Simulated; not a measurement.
# Structure search for Ta₂NbO₃

Computed with DFT PBE, scalar-relativistic, plane waves, PAW. Settings: cutoff 420 eV, Γ-centred meshes spaced at most about 0.3 Å⁻¹, and about 0.25 Å⁻¹ or finer for metals (2π included), Gaussian smearing. Spin is collinear in cells that carry moments; the others ran without spin or lost their moments.

Energies over the elements count from the elements' standard structures at the same level (O₂ as a molecule), with no fitted energy shifts.

Temperature and zero-point effects are left out. Larger cells and other orderings weren't all tried, so the list isn't exhaustive. Spin–orbit coupling, which can matter for Ta, is left out. In P1, Cmmm, R-3m, P6/mmm at 12.3 Å³/atom an odd number of electrons in the primitive cell allows no gap without spin; a larger cell or a magnetic state could open one. A magnetic state wasn't ruled out in cells without spin, among them P1, Cmmm, R-3m, P6/mmm at 12.3 Å³/atom. Another magnetic order may lie lower.

Invented guesses were relaxed alike, and ends that match in structure, energy and magnetic state were merged. ΔE counts from the first row. Coordination counts O atoms around Nb and Ta (those within 1.25 times the shortest such distance or 1.15 times the sum of covalent radii; a plus sign parts nearer from farther groups; the shortest distance is added where it is long for a bond; a slash parts the counts of unlike sites). The ends were matched against large subsets of the Crystallography Open Database and the Materials Project, so a missing match doesn't prove that a structure is unreported.

```
#                                        reached from  type and space group  atoms  Å³/atom                coordination  ΔE (meV/atom)  gap on mesh (eV)           moments  in databases
1  a relaxed cell, shaken at random and relaxed again            P1 (No. 1)      6     12.2              Ta 2+1/5, Nb 6              0              0.00              none      no match
2                                 Li2PrO3 type (Cmmm)         Cmmm (No. 65)      6     11.8                Ta 3+2, Nb 6            204              0.00              none      no match
3                                Eu2Al3Ga type (R-3m)        R-3m (No. 166)      6     14.9                  Ta 3, Nb 6            380              0.00              none      no match
4                               DyCo3B2 type (P6/mmm)      P6/mmm (No. 191)      6     12.3      Ta 6, Nb 12 from 3.0 Å            506              0.00              none      no match
5                                         random cell      P4/mmm (No. 123)      6     14.3  Ta 4/4+2, Nb 12 from 3.0 Å            907              0.00  parallel, 0.7 μB      no match
6                                         random cell      P6/mmm (No. 191)      6     16.9    Ta 1, Nb 2+12 from 4.3 Å           2876              0.00              none      no match
```

The lowest: Space group P1 (No. 1), triclinic, a = 2.893 Å, b = 4.105 Å, c = 6.315 Å, α = 78.0°, β = 85.2°, γ = 89.8°. Ta on its first site is surrounded by 4 O at 2.12–2.22 Å, 1 O at 2.38 Å, 4 Ta at 2.75–2.89 Å, 1 O at 3.25 Å, 2 Ta at 3.34–3.38 Å, 4 Nb at 3.38–3.50 Å and 2 O at 3.48 Å; Ta on its second site has 2 O at 2.16 Å, 1 O at 2.43 Å, 4 Ta at 2.75–2.89 Å, 1 Nb at 2.79 Å and 1 Nb at 2.99 Å; around Nb lie 6 O at 2.18–2.25 Å, 1 Ta at 2.79 Å, 2 Nb at 2.89 Å, 1 Ta at 2.99 Å and 4 Ta at 3.38–3.50 Å; O on its first site is surrounded by 2 Ta at 2.12–2.22 Å and 2 Nb at 2.18 Å; O on its second site has 2 Ta at 2.16 Å, 2 Nb at 2.20–2.24 Å and 1 Ta at 2.38 Å; 1 more site not described. Its energy over the elements is −1.52 eV/atom. A negative formation energy is needed for stability but isn't enough: competing phases decide. An observed structure of this formula, if there is one, may be missing.

```
Ta Nb O
1.0
     2.89345    0.00000    0.00000
     0.01366    4.10457    0.00000
     0.52306    1.31091    6.15566
Ta Nb O
2 1 3
Direct
  0.60586 0.67772 0.64962
  0.36623 0.25466 0.37673
  0.99879 0.05035 0.03050
  0.03308 0.58938 0.91146
  0.46619 0.78682 0.27479
  0.52985 0.14107 0.75689
```

The second: Space group Cmmm (No. 65), orthorhombic, a = 4.307 Å, b = 11.582 Å, c = 2.836 Å. Around Ta lie 3 O at 2.16–2.17 Å, 2 O at 2.40 Å, 4 Ta at 2.84–2.89 Å and 4 Nb at 3.22 Å; around Nb lie 6 O at 2.15–2.21 Å, 2 Nb at 2.84 Å and 8 Ta at 3.22 Å; O on a site of symmetry mmm has 2 Nb at 2.15 Å and 4 Ta at 2.40 Å; around O on a site of symmetry m2m lie 3 Ta at 2.16–2.17 Å and 2 Nb at 2.21 Å. Counting O atoms around Nb and Ta, the first has Ta 2+1/5, Nb 6 and the second has Ta 3+2, Nb 6. Shaken at random and relaxed again, row 2 falls into row 1, 204 meV/atom lower, so it is a saddle point or a shallow minimum. Cells without such a test can be saddle points.

```
Ta Nb O
1.0
     2.15369   -5.79114    0.00000
     2.15369    5.79114    0.00000
     0.00000    0.00000    2.83551
Ta Nb O
2 1 3
Direct
  0.66693 0.33307 0.50000
  0.33307 0.66693 0.50000
  0.00000 0.00000 0.00000
  0.50000 0.50000 0.00000
  0.85323 0.14677 0.50000
  0.14677 0.85323 0.50000
```

Some candidate types were left out of the draw beforehand, so a known form may be missing.
